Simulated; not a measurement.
## Is this Co₅W structure stable?

It was reached by relaxing an invented guess, and it needn't be the stable form of this composition.

Method: DFT PBE, scalar-relativistic, plane waves, PAW. Settings of the last relaxation (6-atom cell): 420 eV, 14×14×4 k points, Gaussian smearing of 0.10 eV, collinear spin.

```xyz
6
Lattice="2.6125 0.0000 0.0000 0.0000 2.6125 0.0000 0.0000 0.0000 10.3454" Properties=species:S:1:pos:R:3 pbc="T T T"
Co    0.0000    0.0000    8.6991
Co    1.3063    1.3063    0.0000
Co    0.0000    0.0000    1.6463
Co    1.3063    1.3063    3.2508
Co    1.3063    1.3063    7.0946
W     0.0000    0.0000    5.1727
```

Energies over the elements count from the elements' standard structures at the same level, with no fitted energy shifts.

**Question.** These tests were run: energy against the elements; phonons at Γ. What do they show?

**Answer.**

```json
{"test": "energy against the elements", "result": "+0.09 eV/atom"}
{"test": "phonons at Γ", "result": "lowest optical mode 96 cm⁻¹"}
```

It fails one test: energy against the elements. It may still be a metastable minimum.

Spin–orbit coupling, which can matter for W, is left out. Another magnetic order may lie lower. The run for the phonons used a 14×14×4 k mesh and Gaussian smearing of 0.20 eV. The cell carries site moments Co 1.8 (×2), 1.7, 1.2 (×2) μB.

Wall-clock times, where recorded: PBE single point (6 atoms), 3.2 min; PBE cell relaxation (2 runs, 6 atoms), 5.1 to 8.1 min each; PBE phonon run, 16 min. They ran on 4 threads of Intel Xeon at 2.5 GHz (Skylake/Cascade Lake). This isn't a like-for-like benchmark. The hosts were shared with other jobs. The program was a development build.
